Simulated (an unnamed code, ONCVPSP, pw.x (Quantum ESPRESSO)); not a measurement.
**Re (Z = 75): does the ONCV potential hold in the solid?**

ONCVPSP 4.0.1 input, shortened (lines: element, Z, core and valence counts, functional; n l f; lmax; l rc ep ncon nbas qcut; lloc lpopt rc5 dvloc0; l nproj debl; icmod fcfact rcfact), LDA (Perdew-Wang 92), scalar-relativistic:

```
  Re 75.00   10    4  -001012      upf
    1    0    2.00
    2    0    2.00
    2    1    6.00
    3    0    2.00
    3    1    6.00
    3    2   10.00
    4    0    2.00
    4    1    6.00
    4    2   10.00
    4    3   14.00
    5    0    2.00
    5    1    6.00
    5    2    5.00
    6    0    2.00
    2
    0    1.85    0.00    4    9    5.70
    1    1.45    0.00    4    8    7.40
    2    2.35    0.00    4    9    5.20
    4    5    1.10    0.00
    0    2    1.20
    1    2    0.60
    2    2    2.70
    3    4.75    1.55
```

In the p channel the program set the typed energies aside and used -1.735, 0.250 Ha.

Crystal test: sc Re in pw.x 7.5, no spin, 13³ k-points, Fermi–Dirac smearing 0.01 Ry, cutoffs 125/500 Ry. The reference is all-electron LAPW (unnamed code) with the same functional, mesh and smearing; V0 and B0 come from Birch–Murnaghan fits to the pressures at five volumes. Errors are pseudo minus all-electron; Δ is the rms difference of the E(V) curves that follow from these fits, minima aligned, over ±6 % about the mean V0. Mesh and smearing are coarse, so the numbers serve the comparison and aren't converged zero-temperature values; the lattice is a test structure that the element need not adopt.

All-electron: a0 = 2.540 Å (V0 = 16.38 Å³/atom), B0 = 290.1 GPa.

Q: How far does the potential miss the all-electron equation of state?

A: mean pressure error (GPa): -5.24; a0 (Å): 2.524; a0 error (%): -0.61; B0 error (%): +0.1; Δ (meV/atom): 19.1. This is a poor potential for the solid.

```
V (Å³/atom)  P all-electron (GPa)  P pseudo (GPa)
     15.548                 16.98           10.57
     15.957                  8.09            2.34
     16.366                  0.30           -4.87
     16.775                 -6.53          -11.19
     17.184                -12.51          -16.73
```

Q: At the middle volume, how do free energy and pressure move when the wave cutoff is lowered (ecutrho kept at four times it)?

A:

```
cutoff (Ry)  shift of F (meV/atom)  shift of P (GPa)
         56                  +34.0             -1.22
         75                  +17.2             -0.26
        100                   +7.7             +0.08
```

Input at the middle volume:

```
&control
  calculation='scf', prefix='x', pseudo_dir='./', outdir='./tmp', tstress=.true., disk_io='low'
/
&system
  ibrav=0, nat=1, ntyp=1, ecutwfc=125, ecutrho=500, nbnd=15,
  occupations='smearing', smearing='fd', degauss=0.01
/
&electrons
  conv_thr=1e-09, mixing_beta=0.4, electron_maxstep=70
/
ATOMIC_SPECIES
Re 1.0 Re.UPF
CELL_PARAMETERS angstrom
  2.53891122 0.00000000 0.00000000
  0.00000000 2.53891122 0.00000000
  0.00000000 0.00000000 2.53891122
ATOMIC_POSITIONS crystal
Re 0.0000 0.0000 0.0000
K_POINTS automatic
13 13 13 0 0 0
```

```bash
pw.x < Re.scf.in > Re.scf.out
```

Lines of the output:

```
Message from routine setup:
     using ibrav=0 with symmetry is DISCOURAGED, use correct ibrav instead
     lattice parameter (alat)  =       4.7978  a.u.
     unit-cell volume          =     110.4432 (a.u.)^3
     number of electrons       =        15.00
     number of Kohn-Sham states=           15
     kinetic-energy cutoff     =     125.0000  Ry
     charge density cutoff     =     500.0000  Ry
     scf convergence threshold =      1.0E-09
     Exchange-correlation= SLA  PW   NOGX NOGC
     number of k points=    84  Fermi-Dirac smearing, width (Ry)=  0.0100
     iteration #  1     ecut=   125.00 Ry     beta= 0.40
     total energy              =    -179.11537980 Ry
     estimated scf accuracy    <       0.01880071 Ry
     iteration #  2     ecut=   125.00 Ry     beta= 0.40
     total energy              =    -179.11538724 Ry
     estimated scf accuracy    <       0.00349111 Ry
     iteration #  3     ecut=   125.00 Ry     beta= 0.40
     total energy              =    -179.11556174 Ry
     estimated scf accuracy    <       0.00029515 Ry
     iteration #  4     ecut=   125.00 Ry     beta= 0.40
     total energy              =    -179.11558523 Ry
     estimated scf accuracy    <       0.00000157 Ry
     iteration #  5     ecut=   125.00 Ry     beta= 0.40
     total energy              =    -179.11558729 Ry
     estimated scf accuracy    <       0.00000034 Ry
     iteration #  6     ecut=   125.00 Ry     beta= 0.40
     total energy              =    -179.11558731 Ry
     estimated scf accuracy    <       0.00000004 Ry
     iteration #  7     ecut=   125.00 Ry     beta= 0.40
     the Fermi energy is    21.4318 ev
!    total energy              =    -179.11558732 Ry
     estimated scf accuracy    <          7.3E-10 Ry
     smearing contrib. (-TS)   =      -0.00508418 Ry
     The total energy is F=E-TS. E is the sum of the following terms:
     one-electron contribution =     -27.93576855 Ry
     hartree contribution      =      22.98482488 Ry
     xc contribution           =     -41.10155419 Ry
     ewald contribution        =    -133.05800528 Ry
     convergence has been achieved in   7 iterations
          total   stress  (Ry/bohr**3)                   (kbar)     P=      -48.69
```

The run at the middle volume (84 k-points, 7 iterations) took about 48 s on one core of a shared host (Intel(R) Xeon(R) Platinum 8259CL CPU @ 2.50GHz, 96 threads, 755 GiB, load 58).
